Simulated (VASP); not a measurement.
Set up this calculation in VASP 6.6.1, as the native input.

| Quantity | Value |
| --- | --- |
| Task | single point |
| Functional | PBE |
| Potentials or basis | VASP PAW PBE potentials, release 64 (Ge_d, Se) |
| Cutoff | 520 eV |
| k mesh | 3 × 3 × 4 |
| Occupations | gaussian, width 0.15 eV |
| Spin | no spin polarisation |
| Further INCAR settings | PREC = Normal; LREAL = Auto; ALGO = Fast; EDIFF = 1e-05 |

The structure of GeSe2 lies in POSCAR:

```
GeSe2
1.0
    7.4352600000      0.0000000000      0.0000000000
    0.0000000000      7.4352600000      0.0000000000
    0.0000000000      0.0000000000      6.6783800000
Ge Se
4 8
Direct
    0.0000000000      0.0000000000      0.0000000000
    0.0000000000      0.5000000000      0.0000000000
    0.5000000000      0.0000000000      0.0000000000
    0.5000000000      0.5000000000      0.0000000000
    0.0000000000      0.2500000000      0.2298360000
    0.0000000000      0.7500000000      0.2298360000
    0.5000000000      0.2500000000      0.2298360000
    0.5000000000      0.7500000000      0.2298360000
    0.2500000000      0.0000000000      0.7701640000
    0.2500000000      0.5000000000      0.7701640000
    0.7500000000      0.0000000000      0.7701640000
    0.7500000000      0.5000000000      0.7701640000
```

The cell was built by a generator and needn't be a form met in nature.

One way to write it, as run:

INCAR

```
PREC = Normal
ENCUT = 520
EDIFF = 1E-5
ISMEAR = 0
SIGMA = 0.15
LREAL = Auto
LASPH = T
NELM = 80
ALGO = Fast
ISIF = 2
LWAVE = F
LCHARG = F
GGA = PE
```

KPOINTS

```
regular mesh
0
Gamma
  3 3 4
```

Potentials or basis: VASP PAW PBE potentials, release 64 (Ge_d, Se).

Launch:

```console
$ cat potpaw_PBE.64/Ge_d/POTCAR potpaw_PBE.64/Se/POTCAR > POTCAR
$ mpirun -np 1 vasp_std > vasp.out
```

It gave:

| Quantity | Value |
| --- | --- |
| Pressure | 0.0 GPa |
| Largest force | 0.014 eV/Å |
| Band gap on the k mesh | 0.17 eV |

Caveat: an odd mesh through Γ misses points on the zone boundary, where band edges often lie; this functional lacks dispersion, which binds the layers, so the pressure and a relaxed spacing across them are unreliable.

Wall time 65 s on 1 thread of Intel(R) Xeon(R) Platinum 8559C (Emerald Rapids), on a shared host, peak memory 0.32 GiB.
